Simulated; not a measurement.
The elements of this relaxed trial crystal are hidden behind letters.

```
lattice vectors (Å)
   4.1468    0.0000    0.0000
   0.0000    4.1468    0.0000
   0.0000    0.0000   11.1707
fractional positions
X 0.0000 0.5000 0.0638
X 0.5000 0.0000 0.9362
X 0.5000 0.0000 0.3546
X 0.0000 0.5000 0.6454
Z 0.5000 0.5000 0.2103
Z 0.5000 0.5000 0.7897
Z 0.0000 0.0000 0.5000
Q 0.0000 0.0000 0.0000
```

Method: DFT PBE, scalar-relativistic, plane waves, PAW. The final run on the 8-atom cell used 420 eV, a Γ-centred 8×8×4 mesh, 0.02 eV smearing and no spin polarisation.

* Space group: P-4m2 (No. 115)
* Conventional cell: a = 4.147 Å, c = 11.171 Å
* Volume per atom: 24.01 Å³
* Density: 5.71 g/cm³
* Energy over the elements: −0.523 eV/atom
* Gap on the 8×8×4 mesh of the 8-atom cell: 0.51 eV

Energies are uncorrected and count from the elements' standard states at the same level.

Problem. X is a d-block element of period 4, Z is a p-block element of period 5 and Q is a p-block element of period 2. Which elements are they?

Solution. X = Zn, Z = Te, Q = O, so the formula is Zn4Te3O. Density times volume gives a mean mass of 5.71 × 24.01/1.6605 = 82.6 u per atom, and this set has 82.5 u. Zn on its first site is surrounded by 2 O at 2.19 Å and 2 Te at 2.64 Å; Te on a site of symmetry 2mm has 4 Zn at 2.63–2.64 Å; around O lie 4 Zn at 2.19 Å; 2 more sites not described. Other sets within the hints have nearly the same mass, so mass alone doesn't settle it; this one was computed.

These runs have no spin–orbit coupling, which can matter for Te. Kohn–Sham gaps at this level usually fall short of measured ones. The missing spin–orbit coupling can work the other way here. A later test with randomly moved atoms led to a structure 15 meV/atom lower, so this end is a saddle point or a shallow minimum. Another cell of the same search, in Pm, lies 68 meV/atom lower, so this cell isn't the stable form at this level.

Cost: 4 of the runs behind this (PBE cell relaxation; inputs of 8 atoms) needed 9.2 s to 3.7 min of wall time each, on one thread of Intel Xeon 6975P-C (Granite Rapids). Launch command: `dft run input.yaml --threads 1 --pin off --max-ram 2560MiB --backend cpu --events-out ev --progress --plain --runs-dir out`. The hosts were shared, and the program was a development build.
